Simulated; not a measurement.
The calculation used DFT PBE, scalar-relativistic, plane waves, PAW. Cutoff 420 eV, Γ-centred meshes of about 0.25 Å⁻¹ or finer for metals and 0.3 Å⁻¹ for insulators (2π included), Gaussian smearing. These runs have no spin polarisation.

These are static total energies at zero pressure.

Compare these two cells of NiMoIrPdW, each relaxed at this level.

A.

Space group P3m1 (No. 156). a = 2.766 Å, b = 2.766 Å, c = 11.023 Å, α = 90.00°, β = 90.00°, γ = 120.00°
```tsv
atom	site	symmetry	x	y	z
Ni	1b	3m.	0.3333	0.6667	0.5971
Mo	1a	3m.	0.0000	0.0000	0.4107
Pd	1c	3m.	0.6667	0.3333	0.7952
Ir	1c	3m.	0.6667	0.3333	0.1996
W	1b	3m.	0.3333	0.6667	0.9973
```

B.

Space group P-3m1 (No. 164). a = 2.771 Å, b = 2.771 Å, c = 22.020 Å, α = 90.00°, β = 90.00°, γ = 120.00°
```tsv
atom	site	symmetry	x	y	z
Ni	2d	3m.	0.3333	0.6667	0.8508
Mo	2d	3m.	0.6667	0.3333	0.7606
Pd	2d	3m.	0.3333	0.6667	0.0533
Ir	2d	3m.	0.3333	0.6667	0.6583
W	2d	3m.	0.3333	0.6667	0.4442
```

Problem. Which is lower in energy, and by how much?

Solution. B is lower, by 14 meV/atom. A has space group P3m1 (No. 156), 14.6 Å³/atom and no gap on its mesh; B has space group P-3m1 (No. 164), 14.6 Å³/atom and no gap. In A, around Ni lie 3 Mo at 2.60 Å, 3 Pd at 2.71 Å and 6 Ni at 2.77 Å; Mo is surrounded by 3 Ni at 2.60 Å, 6 Mo at 2.77 Å and 3 Ir at 2.82 Å; Pd has 3 Ni at 2.71 Å, 3 W at 2.74 Å and 6 Pd at 2.77 Å; Ir is surrounded by 3 W at 2.74 Å, 6 Ir at 2.77 Å and 3 Mo at 2.82 Å; W is surrounded by 3 Pd at 2.74 Å, 3 Ir at 2.74 Å and 6 W at 2.77 Å. In B, Ni has 3 Mo at 2.55 Å, 3 Pd at 2.65 Å and 6 Ni at 2.77 Å; around Mo lie 3 Ni at 2.55 Å, 3 Ir at 2.76 Å and 6 Mo at 2.77 Å; Pd is surrounded by 3 Ni at 2.65 Å and 9 Pd at 2.77–2.84 Å; around Ir lie 3 Mo at 2.76 Å, 3 W at 2.77 Å and 6 Ir at 2.77 Å; around W lie 3 Ir at 2.77 Å and 9 W at 2.77–2.93 Å. Both come from trial cells of a structure search.

The k mesh leaves some 4 meV/atom of noise in the energy of each metallic cell. Spin–orbit coupling, which can matter for Ir and W, is left out. Trial moments fell under 0.15 μB along the way in P3m1 and P-3m1; another start might hold them. With atoms moved at random, B came back. A had no clear such test and can be a saddle point.

Wall-clock times, where recorded: PBE cell relaxation (4 runs, 5 to 10 atoms), 1.8 to 3.6 min each on one thread; PBE phonon run, 14 min on 15 threads. They ran on Intel Xeon Platinum 8259CL (Skylake/Cascade Lake). Launch command of the longest: `dft run input.yaml --threads 15 --pin off --max-ram 42240MiB --backend cpu --events-out ev --progress --plain --runs-dir out`. Each time covers all that its run computed. The hosts were shared with other jobs. The program was a development build.
